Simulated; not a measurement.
# HgF2: the cell at several levels of theory

One table from this session's results is given with a row withheld; the runs are named, their logs left out.

Code: an electronic-structure code. PAW datasets, plane waves, zero pressure. Calculated at 0 K for a non-magnetic cell.

## The cell

This is the cell as the run starts from it, not yet at rest; its lengths are not the crystal's.

Space group Fm-3m (No. 225), cubic; a = 4.378 Å in the conventional setting, 6.99 Å³ an atom. Around Hg lie 8 F at 1.90 Å; around F lie 4 Hg at 1.90 Å.

As a file:

```cif
data_structure
_symmetry_space_group_name_H-M 'Fm-3m'
_symmetry_Int_Tables_number 225
_cell_length_a 4.3778
_cell_length_b 4.3778
_cell_length_c 4.3778
_cell_angle_alpha 90.000
_cell_angle_beta 90.000
_cell_angle_gamma 90.000
_cell_volume 83.90
loop_
_atom_site_label
_atom_site_type_symbol
_atom_site_symmetry_multiplicity
_atom_site_Wyckoff_symbol
_atom_site_fract_x
_atom_site_fract_y
_atom_site_fract_z
_atom_site_occupancy
Hg1 Hg 4 a 0.00000 0.00000 0.00000 1
F1 F 8 c 0.25000 0.75000 0.75000 1
```

The first run:

File input.yaml:

```yaml
crystal:
  lattice:
    - [0.0, 2.188904981, 2.188904981]
    - [2.188904981, 0.0, 2.188904981]
    - [2.188904981, 2.188904981, 0.0]
  atoms:
    - { symbol: Hg, position: [0.0, 0.0, 0.0] }
    - { symbol: F, position: [0.25, 0.25, 0.25] }
    - { symbol: F, position: [0.75, 0.75, 0.75] }
kpoints:
  mp_grid: { grid: [10, 10, 10] }
hamiltonian:
  xc: pbe
scf:
  occupations: { method: fermi_dirac, width: 0.02 }
relax:
  f_tol: 0.005
  cell: {}
output:
  write_density: true
  write_potential: true
  elf: true
  volumetric_format: npy
```

On the command line:

```bash
> dft run input.yaml --threads 2 --pin off --max-ram 2211MiB --backend cpu --events-out ev --progress --plain --runs-dir out
```

Among the steps run: PBE: cell and atoms; r2SCAN: cell and atoms; Relaxation with PBEsol; LDA: cell and atoms; Relaxation with HSE06.

One of the session's tables, all rows but one given; the rest of the session is left out.

It belongs to the step «The cells side by side». 

| level | a (Å) | volume (Å³/atom) |
| --- | --- | --- |
| PBE | 5.644 | 14.985 |
| r2SCAN | ? | ? |
| PBEsol | 5.539 | 14.163 |
| LDA | 5.454 | 13.516 |
| HSE06 | 5.564 | 14.358 |

Q: Estimate the row for r2SCAN from the others.

**Answer.** a (Å): 5.547; volume (Å³/atom): 14.221. In the column «a (Å)» it lies between PBEsol (5.539) and HSE06 (5.564).

In words: The first relaxation changed the volume by +114.3 % from the start. The volume runs from LDA (least) to PBE (most), a spread of 10.9 %, or 3.5 % in length if all axes shared it alike. The meshes differ: PBE 10×10×10, r2SCAN 8×8×8, PBEsol 8×8×8, LDA 8×8×8, HSE06 6×6×6.

Wall-clock times with 3 atoms in the input: LDA relaxation, 7.6 s; PBEsol relaxation, 8 s; r2SCAN relaxation, 14 s; PBE relaxation, 27 s; HSE06 relaxation, 1.7 min. They ran on 2 threads of Arm Neoverse N1. The times give a sense of scale, and aren't a controlled comparison. The hosts were shared, so the times are rough. The program was a development build.
